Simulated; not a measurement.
# PtS: the effect of exact exchange

The system is PtS.

```
CELL_PARAMETERS angstrom
3.52876 0.00000 0.00000
-1.76438 3.05600 0.00000
0.00000 0.00000 3.44390
ATOMIC_POSITIONS crystal
Pt 0.00000 0.00000 0.00000
S 0.66667 0.33333 0.50000
```

The cell comes from a database or a generator and needn't be the stable form of this composition.

Alike in all runs:

* Program: an electronic-structure code
* Task: single point
* Functional: HSE06 form with a typed share of exact exchange
* Potentials or basis: built-in PAW
* Cutoff: 420 eV (not typed: the program's choice for these potentials)
* k mesh: 5 × 5 × 4
* Occupations: fermi-dirac, width 0.05 eV
* Spin: no spin polarisation

```tsv
exact exchange	pressure (GPa)
0.05	-12.6
0.1	-13.5
0.15	?
0.2	-15.2
0.25	-16.0
0.3	-16.8
0.4	-18.3
0.5	-19.8
```

Question: What does the run with exact exchange 0.15 give?

Answer: Pressure -14.4 GPa.

Worked out: A straight line through the other rows of the pressure, of slope -16 GPa per unit of exact exchange, gives -14.3 GPa, against the run's -14.4.

Caveats: all runs use coarse meshes; the PAW data sets come from PBE, with cores solved anew for the run's functional, which leaves a small shift of forces and pressure; the thresholds are loose for stress.

Cost: 8 timed runs behind this (inputs of 2 atoms) took 15 to 20 s of wall time each (median 16 s), on 2 threads of Intel Xeon Platinum 8375C (Ice Lake). Launch command: `dft run input.yaml --threads 2 --pin off --max-ram 5632MiB --backend cpu --events-out ev --progress --plain --runs-dir out`. The hosts were shared, so the times are rough. The program was a development build.
